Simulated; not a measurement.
Calculated with an electronic-structure code: Be, settings compared

The input file (plane waves):

```yaml
crystal:
  lattice:
    - [2.527389, 0.0, 0.0]
    - [0.0, 2.570055, 0.0]
    - [0.0, 0.0, 7.678477]
  atoms:
    - { symbol: Be, position: [0.5, 0.5, 0.5] }
  symmetry: { tolerance: 0.0003 }
kpoints:
  mp_grid: { grid: [7, 7, 3], shift: [0, 0, 0] }
magnetization:
  spin_polarized: false
scf:
  occupations: { method: fermi_dirac }
hamiltonian:
  pseudopotentials: { kind: paw }
  xc: pbe
basis:
  ecutwfc: 420
output:
  forces: true
  stress: true
  eigenvalues: true
relax:
  max_steps: 40
  cell: {}
```

Launch command:

```bash
dft run input.yaml --threads 1 --pin off --max-ram 2560MiB --backend cpu --events-out ev --progress --plain --runs-dir out
```

Origin of the cell: a known structure type with other elements, at an estimated volume, so it need not be a known compound.

The smearing width isn't typed, so it takes its default of 0.1 eV.

Output of this run (shortened):

```
Pseudopotentials: kind: paw
Pseudopotential: Be, paw, valence charge 2, recommended cutoff 420 eV (normal), Be.paw
Functional definition: PBE
  exchange = pbe_x(kappa = kappa, mu = beta*pi^2/3)
  correlation = pbe_c(beta = beta)
Crystal: 1 atoms, lattice volume = 49.876 Å³
Basis set: ecut = 420 eV, 973 PW (Γ), exchange–correlation on 36×36×108 points (8 copies of the dense FFT grid, shifted against one another)
Bands: 5, of which v1, the nominal top of the filled ones, is band 1 counted from 1 (0 counted from 0)
Symmetry: 8 space group operations
Space group: Pmmm (ITA 47), of the structure as read, at distance tolerance 1.1e-3 Å
k-points: 32 of 147
Initial density: superposition of atomic densities (neutral atoms: chi_scale 0, normalization atom), corrected by the library's trained network
Functional: x = pbe(κ = 0.804, μ = 0.219515), c = pbe(β = 0.066725)
SCF iter   1: F=—  HF=-90.791582 eV  Δρ=1.52e-3  dr2=2.34e-3
SCF iter   2: F=—  HF=-90.793766 eV  Δρ=3.17e-4  dr2=2.40e-4
SCF iter   3: F=—  HF=-90.793805 eV  Δρ=8.75e-5  dr2=7.51e-6
SCF iter   4: F=—  HF=-90.793782 eV  Δρ=1.44e-5  dr2=2.64e-7
SCF iter   5: F=-90.793783 eV  HF=-90.793783 eV  Δρ=3.15e-6  dr2=8.97e-9
SCF iter   6: F=-90.793783 eV  HF=-90.793783 eV  Δρ=3.06e-7  dr2=3.52e-11
relax step   1: F+E_penalty+E_count = -90.793783 eV  Δ(F+E_penalty+E_count) = +0.000e0 eV  max|allowed force component| = 0.000e0 eV/Å  Δτ_max = 0.0000 Å  P = -5.867 GPa  Ω = 49.876 Å³  (6 SC […]
relax step   2: F+E_penalty+E_count = -91.049687 eV  Δ(F+E_penalty+E_count) = -2.559e-1 eV  max|allowed force component| = 0.000e0 eV/Å  Δτ_max = 0.0000 Å  P = -5.780 GPa  Ω = 45.203 Å³  ener […]
relax step   3: F+E_penalty+E_count = -91.270748 eV  Δ(F+E_penalty+E_count) = -2.211e-1 eV  max|allowed force component| = 0.000e0 eV/Å  Δτ_max = 0.0000 Å  P = -5.296 GPa  Ω = 40.977 Å³  ener […]
relax step   4: F+E_penalty+E_count = -91.451604 eV  Δ(F+E_penalty+E_count) = -1.809e-1 eV  max|allowed force component| = 0.000e0 eV/Å  Δτ_max = 0.0000 Å  P = -4.150 GPa  Ω = 36.964 Å³  ener […]
relax step   5: F+E_penalty+E_count = -91.570505 eV  Δ(F+E_penalty+E_count) = -1.189e-1 eV  max|allowed force component| = 0.000e0 eV/Å  Δτ_max = 0.0000 Å  P = -1.811 GPa  Ω = 32.861 Å³  ener […]
relax step   6: F+E_penalty+E_count = -91.588667 eV  Δ(F+E_penalty+E_count) = -1.816e-2 eV  max|allowed force component| = 0.000e0 eV/Å  Δτ_max = 0.0000 Å  P = +0.046 GPa  Ω = 30.763 Å³  ener […]
relax step   7: F+E_penalty+E_count = -91.588680 eV  Δ(F+E_penalty+E_count) = -1.370e-5 eV  max|allowed force component| = 0.000e0 eV/Å  Δτ_max = 0.0000 Å  P = -0.002 GPa  Ω = 30.778 Å³  ener […]
relax step   8: F+E_penalty+E_count = -91.588504 eV  Δ(F+E_penalty+E_count) = +1.761e-4 eV  max|allowed force component| = 0.000e0 eV/Å  Δτ_max = 0.0000 Å  P = -0.009 GPa  Ω = 30.778 Å³  stress off target by 3.43e-2 GPa […]
SCF 8 converged in 5 iterations: F = -91.588504 eV  dr2 = 6.67e-13
basis re-selected at this cell: Δ(F+E_penalty+E_count) = +1.761e-4 eV, ΔP = -0.008 GPa vs the last step (what re-selecting the basis moved, of the pressure what is left beyond the Pulay corre […]
SCF converged after 5 iterations
Free energy (F): -91.588504 eV
Harris-Foulkes:  -91.588504 eV  (|F-HF|=1.99e-12)
Internal energy: -91.555462 eV  (E = F + TS)
E sigma→0 (E₀):  -91.571983 eV
Entropy (-TS):   -0.033042 eV (-33.042 meV/atom)
Fermi energy:    -1.552162 eV
--- Per-component energies (eV) ---
  E_band       = -9.002918
  E_kinetic    = 18.164263
  E_local      = -64.919153  (includes V_loc(G=0)·N_el)
  E_nonlocal   = 5.162869
  E_hartree    = 26.380025
  E_xc         = -18.178071
  E_vxc        = -18.659999  (∫ρ·V_xc dr)
  E_paw        = -59.646460  (= ΣΔE_a)
  E_vpaw       = -1.510944  (= ΣTr[D̂ρ^β])
  E_aug_tail   = -0.000001  (compensation charges beyond the density's cutoff)
  E_ewald      = 1.481066
  E_smearing   = -0.033042  (= −TS)
  Σ components = -91.588504   (vs F -91.588504, Δ=0.00e0)
--- Forces (eV/Å), atoms counted from 1 ---
  atom   1  Be     0.000000     0.000000     0.000000
  max |Σ_I F_I| component: 0.00e0 eV/Å
--- Stress (GPa, compression-positive) ---
        0.019228      -0.000000       0.000000
       -0.000000      -0.034340       0.000000
        0.000000       0.000000      -0.013003
  P = ⅓ Tr σ = -0.0094 GPa (-0.094 kbar)
--- Relaxed structure (7 steps of the walk, 7 accepted, 1 SCFs on fresh bases) ---
  F+E_penalty+E_count = -91.588504 eV   max|allowed force component| = 0.000e0 eV/Å   (the final SCF, on the basis selected at the relaxed cell)
  cell:  # Å, volume = 30.7776 Å³
    - [2.003953, 0.0, 0.0]
    - [0.0, 2.004502, 0.0]
    - [0.0, 0.0, 7.661970]
  atoms:
    - { symbol: Be, position: [0.5, 0.5, 0.5] }
```

The same input was run again with these changes:

1. `scf.lower_state_search` default → light
2. `scf.occupations.method` fermi_dirac → gaussian; `scf.occupations.width` default → 0.005
3. `hamiltonian.xc` pbe → lda; `crystal.symmetry` { tolerance: 0.0003 } → { detect: false }
4. `scf.occupations.method` fermi_dirac → gaussian; `scf.occupations.width` default → 0.15; `hamiltonian.xc` pbe → r2scan

```
 run                       end  SCF iterations  volume (Å³/atom)  max force component (eV/Å)  moment (μB)  ΔE(σ→0) (meV/atom)
base                 converged              46             30.78                       0.000            –                   0
   1                 converged              46             30.78                       0.000            –                0.00
   2                 converged             327             11.93                       0.000            –             -171.12
   3  relaxation steps ran out             193                 –                           –            –                   –
   4                 converged              46             30.82                       0.000            –                   –
```

Energies are compared only where functional, datasets, charge and starting cell are the same.

Run 2 relaxed to another structure than the base run, so its differences aren't those of the setting alone.

Caveats of the base run: the k mesh is coarse if the cell is a metal; the relaxation held the start's symmetry, so the end may be a saddle point.

Run 4: the cutoff lies below the datasets' advice.

The base run ran for 11 s on 1 thread of AMD EPYC 7R43 64-Core Processor (Zen 3) (shared host), peak memory 0.33 GiB, from the program's own first density.
